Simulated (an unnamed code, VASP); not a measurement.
**AlGaAs2: VASP beside the unnamed code**

One calculation is typed for both programs; each brings its own data sets. How far apart do they land? The cell is taken from a series of runs on this material, whose earlier steps may have relaxed, scaled, displaced or heated it; both programs get it as it stands.

Method: plane waves, with VASP 6.6.1 beside it; HSE06, in the unnamed code.

**1. The starting structure**

The cell holds 16 atoms: 4 Ga, 8 As and 4 Al. Its edges and angles: a = 4.012 Å, b = 4.012 Å, c = 22.617 Å, α = 90.0°, β = 90.0°, γ = 90.0°. It derives from GaAs. The structure's axis is c.

**2. The unnamed code: single point, HSE06**

The unnamed code runs on its PAW soft_1 files.

With cell and atoms fixed, the geometry can't cause a difference; cores, projectors, grids and the points listed under the comparison can.

Input file input.yaml:

```yaml
crystal:
  lattice:
    - [4.0120568347, 0.0, 0.0]
    - [0.0, 4.0120657245, 0.0]
    - [0.0, 0.0, 22.6169602797]
  atoms:
    - { symbol: Ga, position: [0.0, 0.0, 0.0315181048] }
    - { symbol: As, position: [0.5, 0.0, 0.0938475488] }
    - { symbol: Ga, position: [0.5, 0.5, 0.1561486765] }
    - { symbol: As, position: [0.0, 0.5, 0.2184741997] }
    - { symbol: Ga, position: [0.0, 0.0, 0.2807996335] }
    - { symbol: As, position: [0.5, 0.0, 0.3431016581] }
    - { symbol: Ga, position: [0.5, 0.5, 0.4054318278] }
    - { symbol: As, position: [0.0, 0.5, 0.4679745625] }
    - { symbol: Al, position: [0.0, 0.0, 0.530448847] }
    - { symbol: As, position: [0.5, 0.0, 0.5931129802] }
    - { symbol: Al, position: [0.5, 0.5, 0.6557939602] }
    - { symbol: As, position: [0.0, 0.5, 0.718476722] }
    - { symbol: Al, position: [0.0, 0.0, 0.7811591182] }
    - { symbol: As, position: [0.5, 0.0, 0.8438399161] }
    - { symbol: Al, position: [0.5, 0.5, 0.906503132] }
    - { symbol: As, position: [0.0, 0.5, 0.9689765207] }
kpoints:
  mp_grid: { grid: [4, 4, 1] }
  band_path:
    path:
      - [0.0, 0.0, 0.0]
      - [0.5, 0.0, 0.0]
      - [0.5, 0.5, 0.0]
      - [0.0, 0.5, 0.0]
      - [0.0, 0.0, 0.5]
      - [0.5, 0.0, 0.5]
      - [0.5, 0.5, 0.5]
      - [0.0, 0.5, 0.5]
    npoints: 1
hamiltonian:
  xc: hse06
  pseudopotentials: { kind: paw, paw: { folder: "./paw" } }
scf:
  occupations: { method: fixed }
  n_extra_bands: 9
output:
  eigenvalues: true
```

Run with:

```bash
$ dft run input.yaml --threads 3 --pin off --max-ram 92160MiB --backend cuda --events-out ev --progress --plain --runs-dir out --devices 1 --max-vram 13GiB
```

What it wrote:

```text
Warning: the atoms were moved onto the symmetric positions of the space group found under crystal.symmetry.tolerance 1.0e-5 (fractional; no operation is sought that the atoms, as they stand in a round, miss by more than twice it, and no atom is moved by as much as it), and the run uses the moved positions. Before a round's move an operation carried an atom to 5.92e-5 Å from where it should land, the largest such dist [...]
scf.n_extra_bands = 9 over 92 filled bands (N_el = 184.0): the run solves 101 bands
GPUs: using 1 of 1 available (devices: 1).
Engine: dft, x86_64-unknown-linux-gnu
Pseudopotentials: kind: paw
Pseudopotential: Ga, paw, valence charge 13, recommended cutoff 420 eV (normal), <dir>
Pseudopotential: As, paw, valence charge 15, recommended cutoff 420 eV (normal), <dir>
Pseudopotential: Al, paw, valence charge 3, recommended cutoff 420 eV (normal), <dir>
Functional definition: HSE06
  parameter a = 0.25
  parameter omega = 0.11/bohr
  exchange = pbe_x - a*pbe_x_sr(omega) + a*exact_x_sr(omega)
  correlation = pbe_c
davidson cushion auto → on  (no smearing: the cushion is to keep the highest requested band from converging to the state above it; pin scf.eigensolver.cushion to override)
device memory: the entry about to start is reckoned to put 4.8 GiB on a device that reports 42.4 GiB free (of which the cap on the GPU budget leaves the run 13.0 GiB)
GPU FFT provider: cuFFT
GPU libraries: cuBLAS 13.8.2, cuFFT 12.4.0, cuSOLVER 12.3.4
Crystal: 16 atoms, lattice volume = 364.057 Å³
Basis set: ecut = 420 eV, 7107 PW (Γ)
Bands: 101, of which v1, the nominal top of the filled ones, is band 92 counted from 1 (91 counted from 0)
Symmetry: 8 space group operations
[...]
Frozen-core exchange: fock
SCF iter   1: F=—  HF=-56151.530878 eV  |F-HF|=—  |Δ(HF+E_count)|=         —  Δρ=1.02e-2  dr2=1.52e-1  ethr=2.80e-7  ⟨swp⟩=9.3  Hψ=3738  notcnv=0
preconditioner: auto → none  [insulator: Δε(μ)=1.853 eV  Ē_g=13.544 eV  n_scr=96 (ndim 8)  ℏωp=19.8 eV  f_vac=0.035]
SCF iter   2: F=—  HF=-56151.422655 eV  |F-HF|=—  |Δ(HF+E_count)|=   1.08e-1  Δρ=2.56e-3  dr2=2.82e-2  ethr=2.80e-7  ⟨swp⟩=6.0  Hψ=2769  notcnv=0
SCF iter   3: F=—  HF=-56151.419498 eV  |F-HF|=—  |Δ(HF+E_count)|=   3.16e-3  Δρ=1.62e-3  dr2=9.19e-3  ethr=2.80e-7  ⟨swp⟩=5.0  Hψ=2192  notcnv=0
SCF iter   4: F=—  HF=-56151.482324 eV  |F-HF|=—  |Δ(HF+E_count)|=   6.28e-2  Δρ=1.23e-3  dr2=5.60e-3  ethr=2.80e-7  ⟨swp⟩=5.2  Hψ=2649  notcnv=0
SCF iter   5: F=—  HF=-56151.481929 eV  |F-HF|=—  |Δ(HF+E_count)|=   3.96e-4  Δρ=3.65e-4  dr2=6.42e-3  ethr=2.80e-7  ⟨swp⟩=4.8  Hψ=2369  notcnv=0
SCF iter   6: F=—  HF=-56151.480630 eV  |F-HF|=—  |Δ(HF+E_count)|=   1.30e-3  Δρ=7.50e-5  dr2=2.45e-4  ethr=2.80e-7  ⟨swp⟩=5.2  Hψ=1672  notcnv=0
SCF iter   7: F=—  HF=-56151.481854 eV  |F-HF|=—  |Δ(HF+E_count)|=   1.22e-3  Δρ=1.74e-4  dr2=1.10e-4  ethr=3.25e-8  ⟨swp⟩=5.0  Hψ=2327  notcnv=0
SCF iter   8: F=-56151.481819 eV  HF=-56151.481825 eV  |F-HF|=5.73e-6  |Δ(HF+E_count)|=   2.89e-5  Δρ=3.75e-5  dr2=1.65e-5  ethr=3.25e-8  ⟨swp⟩=3.0  Hψ=1529  notcnv=0
SCF 2 stopped early in 8 iterations: F = -56151.481819 eV  dr2 = 1.65e-5
hybrid outer 1: dexx = +7.286e-2 eV, tail = 4.38e-4 eV
GPU FFT provider: cuFFT
GPU libraries: cuBLAS 13.8.2, cuFFT 12.4.0, cuSOLVER 12.3.4
GPU buffer pool allocated for 116640 grid points (all kernels)
GPU transforms: local potential and band sums: pruned to the plane-wave sphere, on 27×27×150
Exchange kernel: α = 0.2500, screened, ω = 0.2079 Å⁻¹, Wigner–Seitz truncation, v(0) = 1038.8739 eV·Å³, q-mesh 4×4×1, nearest image of the exchange supercell L = 16.05 Å, pair-density grid 27×27×160, without the augmentation charges, whose exchange is taken in its separable form by FFT convolution over the k-point mesh (the finest that the files' search goes to), smooth part of the exact exchange by density-matrix convolution in up to 5.61 GiB of GPU memory as planned if the GPU has room (build and FFT work areas not counted)
Frozen-core exchange: fock
SCF iter   1: F=—  HF=-56151.482885 eV  |F-HF|=—  |Δ(HF+E_count)|=         —  Δρ=6.10e-5  dr2=3.00e-5  ethr=1.19e-6  ⟨swp⟩=3.2  Hψ=1407  notcnv=0
preconditioner: auto → none  [insulator: Δε(μ)=1.894 eV  Ē_g=13.424 eV  n_scr=96 (ndim 8)  ℏωp=19.8 eV  f_vac=0.036]
SCF iter   2: F=—  HF=-56151.482977 eV  |F-HF|=—  |Δ(HF+E_count)|=   9.23e-5  Δρ=4.18e-5  dr2=8.35e-6  ethr=4.80e-9  ⟨swp⟩=5.2  Hψ=2544  notcnv=0
SCF iter   3: F=—  HF=-56151.482976 eV  |F-HF|=—  |Δ(HF+E_count)|=   1.63e-6  Δρ=1.78e-5  dr2=9.46e-6  ethr=3.06e-9  ⟨swp⟩=3.2  Hψ=1488  notcnv=0
SCF iter   4: F=—  HF=-56151.482998 eV  |F-HF|=—  |Δ(HF+E_count)|=   2.24e-5  Δρ=4.86e-6  dr2=8.39e-8  ethr=4.00e-10  ⟨swp⟩=5.8  Hψ=1827  notcnv=0  defer=3
iter 5 solved again at ethr=4.29e-12 eV; its pass at ethr=4.40e-11 eV (dr2=7.88e-9 eV) is discarded
SCF iter   5: F=-56151.482999 eV  HF=-56151.482999 eV  |F-HF|=5.28e-9  |Δ(HF+E_count)|=   6.51e-7  Δρ=1.54e-6  dr2=8.49e-9  ethr=4.29e-12  ⟨swp⟩=3.3  Hψ=3308  notcnv=0
SCF 3 converged in 5 iterations: F = -56151.482999 eV  dr2 = 8.49e-9
hybrid outer 2: dexx = +1.253e-5 eV, tail = 3.30e-7 eV, Δε = 3.17e-3 eV (about 8.87e-5 eV left of the loop's levels)
device memory: the entry about to start is reckoned to put 1.9 GiB on a device that reports 20.1 GiB free (of which the cap on the GPU budget leaves the run 13.0 GiB)
NSCF: frozen V_eff on 8 k-points
hybrid SCF converged: 2 outer / 13 inner (+14 warm-up), last move |dexx| = 1.25e-5 eV, tail = 3.30e-7 eV
Stability not checked: this state was not tested for a lower state beside it, because the functional holds exact exchange (a hybrid, or Hartree-Fock), whose exchange loop this test does not read (fock_operator; see scf.lower_state_search)
Free energy (F): -56151.482905 eV
Frozen-core exchange: fock
Harris-Foulkes:  -56151.482905 eV  (|F-HF|=5.28e-9)
Internal energy: -56151.482905 eV  (E = F + TS)
E sigma→0 (E₀):  -56151.482905 eV
Fermi energy:    6.577260 eV
--- Per-component energies (eV) ---
  E_band       = -2879.961755
  E_kinetic    = 1314.436869
  E_local      = -33425.744472  (includes V_loc(G=0)·N_el)
  E_nonlocal   = -3487.412080
  E_hartree    = 18354.744685
  E_xc         = -785.364522
  E_vxc        = -751.629970  (∫ρ·V_xc dr)
  E_exx        = -697.261862  (= α·E_x^exact, valence–valence)
  E_paw        = -25448.741583  (= ΣΔE_a)
  E_vpaw       = -1844.571684  (= ΣTr[D̂ρ^β])
  E_aug_tail   = -0.001058  (compensation charges beyond the density's cutoff)
  E_ewald      = -11970.326600
  E_core_change = -5.812282  (= ΣΔE_core)
  E_smearing   = -0.000000  (= −TS)
  E_closure    = -0.000000  (closes the sum)
  Σ components = -56151.482905   (vs F -56151.482905, Δ=-7.28e-12)
--- Band table (eV; the first three rows and the last of 6) ---
  k-point 0: bands = [... 88 lower, 5.9221, 6.5747, 6.5773, 6.5773, 8.4709, 8.6104, 8.7896, 8.9218, ... 5 higher]
  k-point 1: bands = [... 88 lower, 5.9119, 5.9448, 5.9626, 6.3328, 9.1952, 9.2617, 9.3448, 9.5920, ... 5 higher]
  k-point 2: bands = [... 88 lower, 5.5009, 5.5052, 5.5066, 5.5084, 8.7742, 8.8002, 9.8093, 9.8210, ... 5 higher]
  k-point 5: bands = [... 88 lower, 3.9165, 3.9200, 3.9234, 3.9234, 8.5535, 8.5828, 9.1771, 9.1771, ... 5 higher]
```

It took 2.1 min on 1 × NVIDIA H100 80GB HBM3 (shared by up to 6 runs) with 3 threads of AMD EPYC 7R13 (Zen 3), shared host; peak memory 1.9 GiB.

In the SCF lines HF is the Harris–Foulkes energy and dr2 the Hartree energy of the density residual, in eV; the loop may stop once dr2 is under the threshold and the program's other checks hold. Hψ counts applications of the Hamiltonian.

**3. VASP: single point, HSE06**

The same cell, functional and mesh now go to VASP, with its own data sets.

Lines of VASP's logs that name or quote its potential files are left out.

The run reads the wave functions of an earlier VASP run, which isn't shown here.

Input file INCAR:

```
SYSTEM = AlGaAs2
PREC = Accurate
ENCUT = 400
EDIFF = 1E-06
NELM = 100
ISMEAR = 0
SIGMA = 0.01
LREAL = .FALSE.
ALGO = Normal
LHFCALC = .TRUE.
AEXX = 0.25
GGA = PE
HFSCREEN = 0.208
LASPH = .TRUE.
NBANDS = 68
PRECFOCK = Fast
LORBIT = 11
LWAVE = .FALSE.
LCHARG = .FALSE.
ISIF = 2
```

Input file POSCAR:

```
AlGaAs2
1.0
    4.0120568347      0.0000000000      0.0000000000
    0.0000000000      4.0120657245      0.0000000000
    0.0000000000      0.0000000000     22.6169602797
Ga As Al
4 8 4
Direct
    0.0000000000      0.0000000000      0.0315181048
    0.5000000000      0.5000000000      0.1561486765
    0.0000000000      0.0000000000      0.2807996335
    0.5000000000      0.5000000000      0.4054318278
    0.5000000000      0.0000000000      0.0938475488
    0.0000000000      0.5000000000      0.2184741997
    0.5000000000      0.0000000000      0.3431016581
    0.0000000000      0.5000000000      0.4679745625
    0.5000000000      0.0000000000      0.5931129802
    0.0000000000      0.5000000000      0.7184767220
    0.5000000000      0.0000000000      0.8438399161
    0.0000000000      0.5000000000      0.9689765207
    0.0000000000      0.0000000000      0.5304488470
    0.5000000000      0.5000000000      0.6557939602
    0.0000000000      0.0000000000      0.7811591182
    0.5000000000      0.5000000000      0.9065031320
```

Input file KPOINTS:

```
Automatic mesh
0
Gamma
4 4 1
0 0 0
```

The projector-augmented-wave data sets are Ga_d, As and Al (PBE family, release 64).

Run with:

```bash
$ export OMP_NUM_THREADS=3
$ mpirun -np 1 vasp_std
```

What it wrote:

```text
[banner, memory and clock lines left out]
running    1 mpi-ranks, on    1 nodes
 distrk:  each k-point on    1 cores,    1 groups
 distr:  one band on    1 cores,    1 groups
 Offloading initialized ...    1 GPUs detected
 POSCAR found type information on POSCAR GaAsAl
 POSCAR found :  3 types and      16 ions
 LDA part: xc-table for (Slater+PW92), standard interpolation
 found WAVECAR, reading the header
 POSCAR, INCAR and KPOINTS ok, starting setup
 FFT: planning ... GRIDC
 FFT: planning ... GRID_SOFT
 FFT: planning ... GRID
 reading WAVECAR
 the WAVECAR file was read successfully
 initial charge from wavefunction
 entering main loop
       N       E                     dE             d eps       ncg     rms          rms(c)
DAV:   1    -0.829521714210E+02   -0.82952E+02   -0.56838E+00  1288   0.180E+01    0.157E+01
DAV:   2    -0.829973517958E+02   -0.45180E-01   -0.64960E-01  1016   0.492E+00    0.114E+01
DAV:   3    -0.829914239474E+02    0.59278E-02   -0.74340E-02  1280   0.151E+00    0.820E+00
DAV:   4    -0.829878169067E+02    0.36070E-02   -0.59179E-03   944   0.423E-01    0.498E+00
DAV:   5    -0.829865608216E+02    0.12561E-02   -0.10149E-03  1104   0.135E-01    0.303E+00
DAV:   6    -0.829861636297E+02    0.39719E-03   -0.23359E-04   964   0.646E-02    0.179E+00
DAV:   7    -0.829860315410E+02    0.13209E-03   -0.54317E-05   972   0.346E-02    0.104E+00
DAV:   8    -0.829859900063E+02    0.41535E-04   -0.20273E-05  1028   0.205E-02    0.589E-01
DAV:   9    -0.829859797062E+02    0.10300E-04   -0.62019E-06   876   0.130E-02    0.337E-01
DAV:  10    -0.829859796142E+02    0.92034E-07   -0.23771E-06   764   0.901E-03
   1 F= -.82985980E+02 E0= -.82985980E+02  d E =-.229825E-53
```

OUTCAR, selected parts (step 3):

```text
ion  position               nearest neighbor table
   1  0.000  0.000  0.032-   5 2.45   5 2.45  12 2.45  12 2.45
   2  0.500  0.500  0.156-   5 2.45   5 2.45   6 2.45   6 2.45
   3  0.000  0.000  0.281-   7 2.45   7 2.45   6 2.45   6 2.45
   4  0.500  0.500  0.405-   7 2.45   7 2.45   8 2.45   8 2.45
   5  0.500  0.000  0.094-   2 2.45   2 2.45   1 2.45   1 2.45
   6  0.000  0.500  0.218-   2 2.45   2 2.45   3 2.45   3 2.45
   7  0.500  0.000  0.343-   3 2.45   3 2.45   4 2.45   4 2.45
   8  0.000  0.500  0.468-  13 2.45  13 2.45   4 2.45   4 2.45
   9  0.500  0.000  0.593-  13 2.46  13 2.46  14 2.46  14 2.46
  10  0.000  0.500  0.718-  15 2.46  15 2.46  14 2.46  14 2.46
  11  0.500  0.000  0.844-  16 2.46  16 2.46  15 2.46  15 2.46
  12  0.000  0.500  0.969-  16 2.45  16 2.45   1 2.45   1 2.45
  13  0.000  0.000  0.530-   8 2.45   8 2.45   9 2.46   9 2.46
  14  0.500  0.500  0.656-   9 2.46   9 2.46  10 2.46  10 2.46
  15  0.000  0.000  0.781-  11 2.46  11 2.46  10 2.46  10 2.46
  16  0.500  0.500  0.907-  12 2.45  12 2.45  11 2.46  11 2.46

  LATTYP: Found a simple tetragonal cell.
 ALAT       =     4.0120568347
 C/A-ratio  =     5.6372482274

 Subroutine GETGRP returns: Found  8 space group operations
 (whereof  4 operations were pure point group operations)

The static configuration has the point symmetry C_2v.
 The point group associated with its full space group is D_2d.

 Found      6 irreducible k-points:

   k-points           NKPTS =      6   k-points in BZ     NKDIM =     16   number of bands    NBANDS=     68

   dimension x,y,z NGX =    28 NGY =   28 NGZ =  150
   dimension x,y,z NGXF=    56 NGYF=   56 NGZF=  300

   ENCUT  =  400.0 eV  29.40 Ry    5.42 a.u.   6.54  6.54 36.88*2*pi/ulx,y,z

   NELECT =     104.0000    total number of electrons

 k-points in reciprocal lattice and weights: Automatic mesh
   0.00000000  0.00000000  0.00000000       0.063
   0.25000000  0.00000000  0.00000000       0.250
   0.50000000  0.00000000  0.00000000       0.125
   0.25000000  0.25000000  0.00000000       0.250
   0.50000000  0.25000000  0.00000000       0.250
   0.50000000  0.50000000  0.00000000       0.063

  exchange ACFDT corr.  =         0.00000000  see jH, gK, PRB 81, 115126

 average (electrostatic) potential at core
       1 -59.2665       2 -59.2413       3 -59.2431       4 -59.2710       5 -46.4114
       6 -46.4095       7 -46.4145       8 -46.2502       9 -46.1066      10 -46.1069
      11 -46.1033      12 -46.2457      13 -72.5455      14 -72.5889      15 -72.5870
      16 -72.5410

 E-fermi :   3.5758

 k-point     1 :       0.0000    0.0000    0.0000
  band No.  band energies     occupation
    ...
     48       2.8154      2.00000
     49       2.8155      2.00000
     50       3.4672      2.00000
     51       3.4680      2.00000
     52       3.4680      2.00000
     53       5.3711      0.00000
     54       5.4968      0.00000
     55       5.6894      0.00000
     56       5.8186      0.00000
     57       6.0851      0.00000
    ...

 k-point     2 :       0.2500    0.0000    0.0000
  band No.  band energies     occupation
    ...
     48       2.7367      2.00000
     49       2.8046      2.00000
     50       2.8379      2.00000
     51       2.8553      2.00000
     52       3.2235      2.00000
     53       6.0884      0.00000
     54       6.1502      0.00000
     55       6.2411      0.00000
     56       6.4897      0.00000
     57       6.5289      0.00000
    ...

 k-point     3 :       0.5000    0.0000    0.0000
  band No.  band energies     occupation
    ...
     48       2.3592      2.00000
     49       2.3943      2.00000
     50       2.3981      2.00000
     51       2.3999      2.00000
     52       2.4003      2.00000
     53       5.6631      0.00000
     54       5.6889      0.00000
     55       6.6985      0.00000
     56       6.7104      0.00000
     57       6.8459      0.00000
    ...

  Total        1.3506656      1.3506716     -0.0958353      0.0000000      0.0000000      0.0000000
  in kB        5.9441406      5.9441670     -0.4217615      0.0000000      0.0000000      0.0000000
  external PRESSURE =       3.8221820 kB  Pullay stress =       0.0000000 kB

  energy-cutoff  :      400.00
  volume of cell :      364.06
      direct lattice vectors                 reciprocal lattice vectors
     4.012056835  0.000000000  0.000000000     0.249248712  0.000000000  0.000000000
     0.000000000  4.012065725  0.000000000     0.000000000  0.249248160  0.000000000
     0.000000000  0.000000000 22.616960280     0.000000000  0.000000000  0.044214607

 POSITION                                       TOTAL-FORCE (eV/Angst)
 -----------------------------------------------------------------------------------
      0.00000      0.00000      0.71284         0.000000      0.000000      0.003358
      2.00603      2.00603      3.53161         0.000000      0.000000      0.001603
      0.00000      0.00000      6.35083         0.000000      0.000000     -0.001603
      2.00603      2.00603      9.16964         0.000000      0.000000     -0.003358
      2.00603      0.00000      2.12255         0.000000      0.000000     -0.000867
      0.00000      2.00603      4.94122         0.000000      0.000000      0.000000
      2.00603      0.00000      7.75992         0.000000      0.000000      0.000867
      0.00000      2.00603     10.58416         0.000000      0.000000      0.071091
      2.00603      0.00000     13.41441         0.000000      0.000000     -0.001004
      0.00000      2.00603     16.24976         0.000000      0.000000      0.000000
      2.00603      0.00000     19.08509         0.000000      0.000000      0.001004
      0.00000      2.00603     21.91530         0.000000      0.000000     -0.071091
      0.00000      0.00000     11.99714         0.000000      0.000000     -0.002968
      2.00603      2.00603     14.83207         0.000000      0.000000     -0.000894
      0.00000      0.00000     17.66744         0.000000      0.000000      0.000894
      2.00603      2.00603     20.50235         0.000000      0.000000      0.002968
 -----------------------------------------------------------------------------------
    total drift:                                0.000010     -0.000003     -0.026901

  FREE ENERGIE OF THE ION-ELECTRON SYSTEM (eV)
  ---------------------------------------------------
  free  energy   TOTEN  =       -82.9859796142 eV

  energy  without entropy=      -82.9859796142  energy(sigma->0) =      -82.98597961

 total charge
# of ion       s       p       d       tot
------------------------------------------
    1        0.835   0.794  10.010  11.638
    2        0.837   0.799  10.010  11.645
    3        0.837   0.799  10.010  11.645
    4        0.835   0.794  10.010  11.638
    5        1.215   1.651   0.031   2.897
    6        1.216   1.650   0.031   2.897
    7        1.215   1.651   0.031   2.897
    8        1.209   1.690   0.028   2.927
    9        1.204   1.728   0.025   2.957
   10        1.204   1.728   0.025   2.957
   11        1.204   1.728   0.025   2.957
   12        1.209   1.690   0.028   2.927
   13        0.457   0.384   0.000   0.841
   14        0.455   0.382   0.000   0.837
   15        0.455   0.382   0.000   0.837
   16        0.457   0.384   0.000   0.841
--------------------------------------------------
tot         14.844  18.233  40.264  73.340

[... 3 further parts left out ...]
```

The run ends at a pressure of 0.38 GPa, with forces up to 0.071 eV/Å.

**4. Side by side**

Known differences besides the potentials themselves: exact exchange at q = 0 is treated differently, which shows on coarse meshes; VASP keeps PBE cores, the unnamed code makes them for the functional; fixed occupations in the unnamed code, narrow Gaussian smearing in VASP; the data sets hold 184 valence electrons in the unnamed code (on its PAW soft_1 files) and 104 in VASP; the cutoff is 420 eV in the unnamed code and 400 eV in VASP; VASP takes a coarser grid for exact exchange (PRECFOCK = Fast). Total energies have different zeros and are not compared.

The two programs side by side:

```csv
quantity,unnamed code,VASP,difference
gap on the k mesh (eV),1.894,1.903,-0.009
```

A gap on the mesh is an upper bound, since the band edges may lie between its points.

**5. What came out**

```
difference in gap on the k mesh (single point, HSE06) : -0.0094 eV
```

In words: The difference in gap on the k mesh is -0.0094 eV (single point, HSE06), within the 0.08 eV picked in this series as the mark of a large difference. The data sets hold unlike numbers of valence electrons (184 in the unnamed code and 104 in VASP), so part of the differences may come from the potentials. Such differences can come from data sets, numerical settings and the points named under the comparisons, not from the functional's error against experiment.

[Lines on the potential files, build, host, timing and source positions are cut from VASP's logs without a mark.]

[Logs are printed without paths, hosts, clocks, repeated set-up lines and the standing remarks that a program may print on its own settings, such as how far it seeks lower states.]

[Hosts, paths, dates, database ids (printed as entryN), source tags and the programs' standing remarks are cut or masked in the printed files.]

[VASP runs that did not converge can be left out without a line of their own.]
